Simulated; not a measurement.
SiGe, ordered on the diamond lattice (P3m1) with 6 atoms a cell, relaxed with r2SCAN, was run in a PAW code under altered settings. All numbers are computed, without spin polarisation but where a row says otherwise.

```yaml
crystal:
  lattice:
    - [3.92521, 0.00000, 0.00000]
    - [-1.96261, 3.39933, 0.00000]
    - [0.00000, 0.00000, 9.59234]
  atoms:
    - { symbol: Si, position: [0.00000, 0.00000, 0.00185] }
    - { symbol: Si, position: [0.66667, 0.33333, 0.66814] }
    - { symbol: Ge, position: [0.33333, 0.66667, 0.32933] }
    - { symbol: Ge, position: [0.66667, 0.33333, 0.91844] }
    - { symbol: Ge, position: [0.33333, 0.66667, 0.58568] }
    - { symbol: Si, position: [0.00000, 0.00000, 0.24656] }
```

The base run's other keys:
```yaml
kpoints:
  mp_grid: { grid: [6, 6, 2] }
hamiltonian:
  xc: hse06
scf:
  occupations: { method: fixed }
  n_extra_bands: 5
```

It takes 18 iterations with 2553 plane waves at 420 eV and 14 k points, and leaves a mean stress of +0.23 GPa. The gap over this mesh is 1.236 eV. It ran on 4 threads of Arm Neoverse N1, with other jobs on the host.

Outcomes, with energy and stress as changes against the base:
```
                                    setting    outcome  ΔF (meV/atom)  Δ mean stress (GPa)  gap on the mesh (eV)  iterations  wall time
PBE hybrid, exx coeff 0.1, omega 0.2078 1/Å  converged              –                 +1.2                 0.908          19       72 s
      PBE hybrid, exx coeff 1.0, unscreened  converged              –                 -5.4                 5.952          29      110 s
  PBE hybrid, exx coeff -0.2, omega 0.3 1/Å    refused              –                    –                     –           –     0.04 s
                         scf.mixing.ndim: 1    cut off              –                    –                     –          59    2.5 min
```
A dash marks a value that wasn't obtained or can't be compared. «Cut off» means the job's short time limit, which needn't be the setting's fault. Stress is positive in compression. The base took 74 s. The base's mesh is coarse for a hybrid, so its own values aren't converged.

- PBE hybrid, exx coeff 0.1, omega 0.2078 1/Å. That is 10 % exact exchange, screened with ω = 0.2078 1/Å, against HSE06's 25 % screened at 0.208 1/Å. The mean stress moves by +1.2 GPa and the gap on the mesh by -0.328 eV (to 0.908). Totals of different functionals aren't comparable.
- PBE hybrid, exx coeff 1.0, unscreened. That is 100 % exact exchange, at all ranges, against HSE06's 25 % screened at 0.208 1/Å. The mean stress moves by -5.4 GPa and the gap on the mesh by +4.716 eV (to 5.952). Totals of different functionals aren't comparable.
- PBE hybrid, exx coeff -0.2, omega 0.3 1/Å. The program doesn't start. Error: invalid value for `hamiltonian.xc.exx.coeff`: must be finite and in (0, 1]; got -0.2
- scf.mixing.ndim: 1. The run had no result when its short time limit came, after 59 iterations (the base needs 18). Error: SIGTERM received: cancelled by the caller after 59 completed SCF iterations

The runs are scalar-relativistic, without spin-orbit coupling.

The stress of a hybrid is loosely converged in these runs.

The meshes of the hybrids are coarse, so their gaps aren't converged to the digits shown.
